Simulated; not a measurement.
input.yaml

```yaml
crystal:
  lattice:
    - [6.744813198, 0.0, 0.0]
    - [0.0, 6.744813198, 0.0]
    - [0.0, 0.0, 6.744813198]
  atoms:
    - { symbol: Ca, position: [1.0, 0.0, 0.0] }
    - { symbol: Ca, position: [0.5, 0.5, 0.5] }
    - { symbol: Ca, position: [0.25, 1.0, 0.5] }
    - { symbol: Ca, position: [0.75, 1.0, 0.5] }
    - { symbol: Ca, position: [0.5, 0.25, 0.0] }
    - { symbol: Ca, position: [0.5, 0.75, 0.0] }
    - { symbol: Ca, position: [0.0, 0.5, 0.25] }
    - { symbol: Ca, position: [0.0, 0.5, 0.75] }
hamiltonian:
  xc: lda
  pseudopotentials:
    kind: paw
    paw:
      Ca: "pseudopotentials/Ca.paw"
basis:
  ecutwfc: 420
  fft_grid_basis: typed
kpoints:
  mp_grid: { grid: [5, 5, 5], shift: [0, 0, 0] }
magnetization:
  spin_polarized: false
scf:
  occupations: { method: fermi_dirac, width: 0.1 }
```

Terminal output

```
Warning: the record states the generating functional pbe (its physics header spells it `PBE`), which answers neither for hamiltonian.xc's functional nor for the lda family's — results may be inconsistent (PPs are generated against a specific XC)
Engine: dft, x86_64-unknown-linux-gnu
Pseudopotentials: kind: paw
Pseudopotential: Ca, paw, valence charge 10, recommended cutoff 420 eV (normal) 
Functional definition: SPW92
  exchange = slater_x
  correlation = pw_c
Crystal: 8 atoms, lattice volume = 306.838 Å³
Basis set: ecut = 420 eV, 6031 PW (Γ)
Bands: 48, of which v1, the nominal top of the filled ones, is band 40 counted from 1 (39 counted from 0)
Symmetry: 48 space group operations
Space group: Pm-3n (ITA 223), of the structure as read, at distance tolerance 6.7e-5 Å
k-points: 10 of 125
Non-local potential: Ca, projectors of the file, l = 0: 3, l = 1: 2, l = 2: 2
PAW form: soft (Blöchl's): semilocal exchange-correlation on the pseudo side does not see the compensation charge
PAW frozen core: Ca, regenerated for the run's functional, and the local potential with it (the file was generated under x = pbe(κ = 0.804, μ = 0.2195149727645171), c = pbe(β = 0.06672455060314922))
PAW one-centre angular grid: Ca, 110 points (default); XC on 64 Gauss nodes
Initial density: superposition of atomic densities (neutral atoms: chi_scale 0, normalization atom), corrected by the library's trained network
Initial wavefunctions: pseudopotential atomic-orbital guess
Functional: x = slater, c = lda
SCF iter   1: F=—  HF=-14180.665467 eV  |F-HF|=—  |Δ(HF+E_count)|=         —  Δρ=3.89e-3  dr2=2.21e-2  ethr=1.77e-3  ⟨swp⟩=12.3  Hψ=5420  notcnv=0
automatic band count: the SCF goes on with 56 bands, as 48 were too few: the levels above may hold too much charge
SCF iter   2: F=—  HF=-14180.672406 eV  |F-HF|=—  |Δ(HF+E_count)|=   6.94e-3  Δρ=2.19e-3  dr2=7.09e-3  ethr=2.76e-5  ⟨swp⟩=2.2  Hψ=798  notcnv=0
SCF iter   3: F=—  HF=-14180.674001 eV  |F-HF|=—  |Δ(HF+E_count)|=   1.59e-3  Δρ=3.33e-4  dr2=3.71e-4  ethr=8.86e-6  ⟨swp⟩=2.7  Hψ=964  notcnv=0
SCF iter   4: F=—  HF=-14180.674106 eV  |F-HF|=—  |Δ(HF+E_count)|=   1.06e-4  Δρ=8.41e-5  dr2=2.87e-5  ethr=4.64e-7  ⟨swp⟩=1.7  Hψ=678  notcnv=0
SCF iter   5: F=—  HF=-14180.673980 eV  |F-HF|=—  |Δ(HF+E_count)|=   1.27e-4  Δρ=2.05e-5  dr2=1.69e-6  ethr=3.58e-8  ⟨swp⟩=2.9  Hψ=998  notcnv=0
SCF iter   6: F=-14180.673979 eV  HF=-14180.673979 eV  |F-HF|=7.14e-9  |Δ(HF+E_count)|=   6.40e-7  Δρ=3.65e-6  dr2=4.52e-8  ethr=1.25e-10  ⟨swp⟩=1.3  Hψ=1558  notcnv=0
SCF 1 converged in 6 iterations: F = -14180.673979 eV  dr2 = 4.52e-8
SCF converged after 6 iterations
Free energy (F): -14180.673979 eV
Harris-Foulkes:  -14180.673979 eV  (|F-HF|=7.14e-9)
Internal energy: -14180.407942 eV  (E = F + TS)
E sigma→0 (E₀):  -14180.540961 eV
Entropy (-TS):   -0.266037 eV (-33.255 meV/atom)
Fermi energy:    5.438435 eV
--- Per-component energies (eV) ---
  E_band       = -1338.759269
  E_kinetic    = 2208.068497
  E_local      = -6600.754311  (includes V_loc(G=0)·N_el)
  E_nonlocal   = 538.341890
  E_hartree    = 2195.413836
  E_xc         = -1072.250099
  E_vxc        = -1347.572272  (∫ρ·V_xc dr)
  E_paw        = -6529.686260  (= ΣΔE_a)
  E_vpaw       = -527.665813  (= ΣTr[D̂ρ^β])
  E_aug_tail   = -0.000041  (compensation charges beyond the density's cutoff)
  E_ewald      = -4921.806781
  E_core_change = 2.265326  (= ΣΔE_core)
  E_smearing   = -0.266037  (= −TS)
  E_closure    = 0.000000  (closes the sum)
  Σ components = -14180.673979   (vs F -14180.673979, Δ=0.00e0)
```

The run behind this (8 atoms in its input) took 8.4 s of wall time on 2 threads (processor not recorded). The program was a development build.
